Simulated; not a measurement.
BaCu:

```
Ba Cu
1.0
     0.00000    2.98757    2.98757
     2.98757    0.00000    2.98757
     2.98757    2.98757    0.00000
Ba Cu
1 1
Direct
  0.00000 0.00000 0.00000
  0.50000 0.50000 0.50000
```

The cell was built by a generator and needn't be a form met in nature.

Base run:

* Program: an electronic-structure code
* Functional: PBE
* Potentials or basis: built-in PAW
* Cutoff: 420 eV (not typed: the program's choice for these potentials)
* k mesh: 8 × 8 × 8
* Occupations: fermi-dirac, width 0.05 eV
* Spin: no spin polarisation

Its results: band gap on the k mesh none (metal or under the smearing width); pressure 10.8 GPa.

Question: The run is repeated on the same cell with these changes: functional from PBE to LDA. What comes out?

Answer: Band gap on the k mesh none (metal or under the smearing width); pressure 6.0 GPa.

LDA binds more tightly than PBE, so the same cell stands under less pressure.

Caveats: spin-orbit coupling is left out, which moves the levels of the heavy elements; the PAW data sets come from PBE, with cores solved anew for the run's functional, which leaves a small shift of forces and pressure (some runs).

Wall time of the runs with 2 atoms in the input: LDA band structure, 3.7 s; PBE band structure, 3.7 s. They ran on 2 threads of Arm Neoverse V1. Each time covers all that its run computed. The hosts were shared with other jobs. The program was a development build.
